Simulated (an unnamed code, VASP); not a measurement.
## Si2C in VASP and in the unnamed code

File INCAR:

```
SYSTEM = Si2C
  PREC = Accurate
  ENCUT = 600
  EDIFF = 1E-7
  ISMEAR = 0
  SIGMA = 0.1
  LREAL = .False.
  LASPH = .True.
  NELM = 80
  ALGO = Normal
  ISIF = 3
  LWAVE = .False.
  LCHARG = .False.
  GGA = PE
  IBRION = 2
  NSW = 90
  EDIFFG = -0.04
```

File KPOINTS:

```
regular mesh
0
Gamma
  6 6 4
  0 0 0
```

File POSCAR:

```
Si2C
1.0
    2.7309466400      0.0000000000      0.0000000000
   -1.3654733200      2.3650691600      0.0000000000
    0.0000000000      0.0000000000      6.6894257700
Si C
2 1
Direct
    0.3333333300      0.6666666700      0.6666666700
    0.6666666700      0.3333333300      0.3333333300
    0.0000000000      0.0000000000      0.0000000000
```

Input for the unnamed code:

```yaml
crystal:
  lattice:
    - [2.73094664, 0.0, 0.0]
    - [-1.36547332, 2.36506916, 0.0]
    - [0.0, 0.0, 6.68942577]
  atoms:
    - { symbol: Si, position: [0.33333333, 0.66666667, 0.66666667] }
    - { symbol: Si, position: [0.66666667, 0.33333333, 0.33333333] }
    - { symbol: C, position: [0.0, 0.0, 0.0] }
basis:
  ecutwfc: 420
kpoints:
  mp_grid: { grid: [6, 6, 4] }
hamiltonian:
  xc: pbe
scf:
  occupations: { method: gaussian, width: 0.1 }
  lower_state_search: "off"
output:
  forces: true
  stress: true
  eigenvalues: true
relax:
  adjacent_minimum: "off"
  f_tol: 0.04
  max_steps: 70
  cell: { stress_tol: 0.4 }
```

Alike in both runs: task relaxation of cell and atoms; functional PBE; k mesh 6 × 6 × 4; occupations gaussian, width 0.1 eV; no spin polarisation.

|  | VASP | unnamed code |
| --- | --- | --- |
| version | VASP 6.6.1 | unnamed code |
| potentials or method | VASP PAW PBE potentials, release 64 (Si, C) | scalar-relativistic, plane waves, PAW |
| plane-wave cutoff (eV) | 600 | 420 |
| valence electrons in the cell | 12 | 12 |

|  | VASP | unnamed code | unnamed code less VASP |
| --- | --- | --- | --- |
| gap on the k mesh at the Fermi level, each at its own relaxed structure (eV) | none | none | - |
| relaxed volume (Å³/atom) | 10.78 | 10.79 | +0.001 |
| relaxed cell length with the largest relative difference (Å) | 4.249 | 4.245 | -0.0044 |
| energy change over the relaxation (meV/atom) | -1423 | -1426 | -2.4 |

A gap of «none» marks a metal or a gap that the smearing closes.

Caveats: the k mesh is coarse (spacing up to 0.44 Å⁻¹), so the values aren't converged; the volume moved by over 15 % (VASP).

Run times:

|  | VASP | unnamed code |
| --- | --- | --- |
| wall time | not given | 16 s |
| run on | 1 core | 1 thread |
| processor | Intel Xeon Platinum 8559C (Emerald Rapids) | Arm Neoverse V1 |
| launch command | `mpirun -np 1 vasp_std > vasp.out` | `dft run input.yaml --threads 1 --pin off --max-ram 2560MiB --backend cpu --events-out ev --progress --plain --runs-dir out` |

Each run was timed once on a host shared with other jobs, which can slow it. The unnamed code's time covers its whole relaxation, of 16 steps. The unnamed code was a development build.
